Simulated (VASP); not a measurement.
## A VASP 6.6.1 single-point calculation on BaO

INCAR

```
LREAL = .FALSE.
LWAVE = .FALSE.
LCHARG = .FALSE.
IBRION = -1
GGA = PE
LASPH = .TRUE.
ISIF = 2
PREC = Accurate
NELM = 120
ENCUT = 350
SIGMA = 0.02
NSW = 0
EDIFF = 1E-9
NBANDS = 15
ISMEAR = -1
```

KPOINTS

```
KPOINTS created by Atomic Simulation Environment
0
Gamma
8 8 8
0 0 0
```

POSCAR

```
Ba O
 1.0000000000000000
     0.0000000000000000    2.7589145524999998    2.7719426830999998
     2.7589145524999998    0.0000000000000000    2.7719426830999998
     2.7589145524999998    2.7589145524999998    0.0000000000000000
 Ba  O
   1   1
Cartesian
  0.0000000000000000  0.0000000000000000  0.0000000000000000
  2.7589145524999998  2.7589145524999998  2.7719426830999998
```

The recommended PBE PAW datasets give the neutral cell 16 valence electrons.

Command

```
mpirun -np 1 vasp_std
```

OSZICAR

```
N       E                     dE             d eps       ncg     rms          rms(c)
DAV:   1     0.600345431297E+02    0.60035E+02   -0.62189E+03  1770   0.720E+02
DAV:   2    -0.114853024035E+02   -0.71520E+02   -0.64493E+02  2476   0.176E+02
DAV:   3    -0.142777370926E+02   -0.27924E+01   -0.27794E+01  2080   0.344E+01
DAV:   4    -0.143085209601E+02   -0.30784E-01   -0.30781E-01  2239   0.384E+00
DAV:   5    -0.143090837389E+02   -0.56278E-03   -0.56278E-03  2117   0.436E-01    0.916E+00
DAV:   6    -0.120459241359E+02    0.22632E+01   -0.75293E+00  1896   0.200E+01    0.599E+00
DAV:   7    -0.118572100042E+02    0.18871E+00   -0.51804E-01  2079   0.548E+00    0.231E+00
DAV:   8    -0.118281242027E+02    0.29086E-01   -0.96359E-02  2232   0.300E+00    0.463E-01
DAV:   9    -0.118278603148E+02    0.26389E-03   -0.79362E-03  2036   0.810E-01    0.145E-01
DAV:  10    -0.118291112114E+02   -0.12509E-02   -0.24293E-03  1896   0.356E-01    0.416E-02
DAV:  11    -0.118291008511E+02    0.10360E-04   -0.10084E-04  2274   0.800E-02    0.231E-02
DAV:  12    -0.118291073548E+02   -0.65037E-05   -0.18430E-05  1952   0.308E-02    0.217E-03
DAV:  13    -0.118291073314E+02    0.23370E-07   -0.79151E-07  2135   0.664E-03    0.177E-03
DAV:  14    -0.118291075647E+02   -0.23322E-06   -0.38187E-07  1959   0.429E-03    0.100E-03
DAV:  15    -0.118291075426E+02    0.22043E-07   -0.44796E-08  2246   0.146E-03    0.169E-04
DAV:  16    -0.118291075298E+02    0.12794E-07   -0.14049E-09  2055   0.307E-04    0.825E-05
DAV:  17    -0.118291075296E+02    0.22305E-09   -0.20109E-10  1193   0.121E-04
   1 F= -.11829108E+02 E0= -.11829108E+02  d E =-.865404E-13
```

From OUTCAR

```
k-points           NKPTS =     59   k-points in BZ     NKDIM =     59   number of bands    NBANDS=     15

   NELECT =      16.0000    total number of electrons

   dimension x,y,z NGX =    24 NGY =   24 NGZ =   24
   dimension x,y,z NGXF=    48 NGYF=   48 NGZF=   48

  energy-cutoff  :      350.00
  volume of cell :       42.20
      direct lattice vectors                 reciprocal lattice vectors
     0.000000000  2.758914552  2.771942683    -0.181230694  0.181230694  0.180378910
     2.758914552  0.000000000  2.771942683     0.181230694 -0.181230694  0.180378910
     2.758914552  2.758914552  0.000000000     0.181230694  0.181230694 -0.180378910

 k-points in reciprocal lattice and weights: KPOINTS created by Atomic Simulation Env
   0.00000000  0.00000000  0.00000000       0.002
   0.12500000 -0.00000000  0.00000000       0.016
   0.25000000 -0.00000000  0.00000000       0.016
   0.37500000 -0.00000000  0.00000000       0.016
   0.50000000 -0.00000000  0.00000000       0.008
   0.12500000  0.12500000  0.00000000       0.004
   0.25000000  0.12500000  0.00000000       0.016
   0.37500000  0.12500000  0.00000000       0.016
   ...

 E-fermi :   2.4045

 k-point     1 :       0.0000    0.0000    0.0000
  band No.  band energies     occupation
      1     -23.9931      2.00000
      2     -13.1540      2.00000
      3      -8.4895      2.00000
      4      -8.4874      2.00000
      5      -8.4874      2.00000
      6       1.5398      2.00000
      7       1.5609      2.00000
      8       1.5609      2.00000
      9       5.4872      0.00000
     10       6.5830      0.00000
     11       6.6168      0.00000
     12       6.6168      0.00000
     13       8.8552      0.00000
     14       8.9226      0.00000
     15      11.9073      0.00000

 k-point     2 :       0.1250   -0.0000    0.0000
  band No.  band energies     occupation
      1     -23.9560      2.00000
      2     -13.2628      2.00000
      3      -8.5268      2.00000
      4      -8.5078      2.00000
      5      -8.5049      2.00000
      6       1.2135      2.00000
      7       1.3401      2.00000
      8       1.3523      2.00000
      9       6.1212      0.00000
     10       6.4952      0.00000
     11       6.8878      0.00000
     12       6.9070      0.00000
     13       9.2586      0.00000
     14       9.3277      0.00000
     15      12.8687      0.00000

 k-point     3 :       0.2500   -0.0000    0.0000
  band No.  band energies     occupation
      1     -23.8641      2.00000
      2     -13.5225      2.00000
      3      -8.6124      2.00000
      4      -8.5532      2.00000
      5      -8.5460      2.00000
      6       0.5778      2.00000
      7       0.9133      2.00000
      8       0.9201      2.00000
      9       6.3872      0.00000
     10       7.6803      0.00000
     11       7.6932      0.00000
     12       7.7380      0.00000
     13      10.2617      0.00000
     14      10.3321      0.00000
     15      14.9459      0.00000

 ...

  Total       -0.8951638     -0.8951638     -1.0247485      0.0000000      0.0000000      0.0000000
  in kB      -33.9877435    -33.9877435    -38.9078423      0.0000000      0.0000000      0.0000000
  external PRESSURE =     -35.6277764 kB  Pullay stress =       0.0000000 kB

 POSITION                                       TOTAL-FORCE (eV/Angst)
 -----------------------------------------------------------------------------------
      0.00000      0.00000      0.00000         0.000000     -0.000000     -0.000000
      2.75891      2.75891      2.77194        -0.000000      0.000000      0.000000
 -----------------------------------------------------------------------------------
    total drift:                                0.000000     -0.000000      0.000000

  FREE ENERGIE OF THE ION-ELECTRON SYSTEM (eV)
  ---------------------------------------------------
  free  energy   TOTEN  =       -11.8291075296 eV

  energy  without entropy=      -11.8291075296  energy(sigma->0) =      -11.82910753
```

It converged. Results: gap between bands v and c on the k mesh 1.97 eV; least direct gap on the k mesh 1.97 eV; pressure -3.6 GPa. Band v is the last that the valence electrons fill when counted band by band, and c is the next.

These settings aren't sound, so the numbers aren't properties of the crystal.

On sound settings PBE gives a gap of 1.94 eV on its mesh and a pressure of 3.6 GPa for the intended cell.

The run took about 8 s on one core of a shared host (Intel Xeon 6975P-C) and held 0.15 GiB at most.
